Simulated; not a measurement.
Level of theory: DFT PBE, scalar-relativistic, plane waves, PAW. All cells share a 420 eV cutoff and Γ-centred k meshes spaced about 0.3 Å⁻¹ or finer (0.25 for metals, 2π included). No spin polarisation.

Temperature and zero-point effects are left out.

Two forms of Ti₂TeP₂ were relaxed alike.

A.

```cif
data_structure
_symmetry_space_group_name_H-M 'Cmmm'
_symmetry_Int_Tables_number 65
_cell_length_a 5.9335
_cell_length_b 9.2349
_cell_length_c 3.4189
_cell_angle_alpha 90.000
_cell_angle_beta 90.000
_cell_angle_gamma 90.000
_cell_volume 187.34
loop_
_atom_site_label
_atom_site_type_symbol
_atom_site_symmetry_multiplicity
_atom_site_Wyckoff_symbol
_atom_site_fract_x
_atom_site_fract_y
_atom_site_fract_z
_atom_site_occupancy
Ti1 Ti 4 e 0.25000 0.25000 0.00000 1
Te1 Te 2 a 0.00000 0.00000 0.00000 1
P1 P 4 j 0.50000 0.87294 0.50000 1
```

B.

```cif
data_structure
_symmetry_space_group_name_H-M 'I4/mmm'
_symmetry_Int_Tables_number 139
_cell_length_a 4.6466
_cell_length_b 4.6466
_cell_length_c 8.2524
_cell_angle_alpha 90.000
_cell_angle_beta 90.000
_cell_angle_gamma 90.000
_cell_volume 178.18
loop_
_atom_site_label
_atom_site_type_symbol
_atom_site_symmetry_multiplicity
_atom_site_Wyckoff_symbol
_atom_site_fract_x
_atom_site_fract_y
_atom_site_fract_z
_atom_site_occupancy
Ti1 Ti 4 d 0.50000 0.00000 0.25000 1
Te1 Te 2 a 0.00000 0.00000 0.00000 1
P1 P 4 e 0.50000 0.50000 0.13394 1
```

Task: Which form is favoured at zero pressure, and by what margin per atom?

Result: A is lower, by 28 meV/atom. A has space group Cmmm (No. 65), 18.7 Å³/atom and no gap on its mesh; B has space group I4/mmm (No. 139), 17.8 Å³/atom and no gap. Counting P or Te atoms around Ti (for each partner element, those within 1.25 times its shortest distance or 1.15 times the sum of covalent radii, where it is the nearest in units of that sum or under 1.3), A has Ti 6 and B has Ti 8. A and B both hold P–P pairs. The lower one is the more open, so pressure narrows the difference. In A, Ti is surrounded by 4 P at 2.53 Å, 2 Te at 2.74 Å and 2 Ti at 2.97 Å; Te is surrounded by 4 Ti at 2.74 Å; P is surrounded by 1 P at 2.35 Å and 4 Ti at 2.53 Å. In B, Ti has 4 P at 2.51 Å and 4 Te at 3.11 Å; Te is surrounded by 2 P at 3.02 Å, 8 Ti at 3.11 Å and 8 P at 3.47 Å; P has 1 P at 2.21 Å, 4 Ti at 2.51 Å, 1 Te at 3.02 Å and 4 Te at 3.47 Å. Both come from trial cells of a structure search.

The k mesh leaves some 4 meV/atom of noise in the energy of each metallic cell. Spin–orbit coupling, which can matter for Te, is left out. Trial moments fell under 0.15 μB along the way in Cmmm and I4/mmm; another start might hold them. With atoms moved at random, A came back. B had no clear such test and can be a saddle point.

Wall time of the runs, where recorded: PBE single point (2 runs, 5 atoms), 23 to 30 s each on one thread; PBE cell relaxation (2 runs, 5 atoms), 80 s to 1.7 min each on one thread; PBE phonon run, 12 min on 3 threads. They ran on Arm Neoverse V1. Launch command of the longest: `dft run input.yaml --threads 3 --pin off --max-ram 7680MiB --backend cpu --events-out ev --progress --plain --runs-dir out`. Each time covers all that its run computed. The hosts were shared, and the program was a development build.
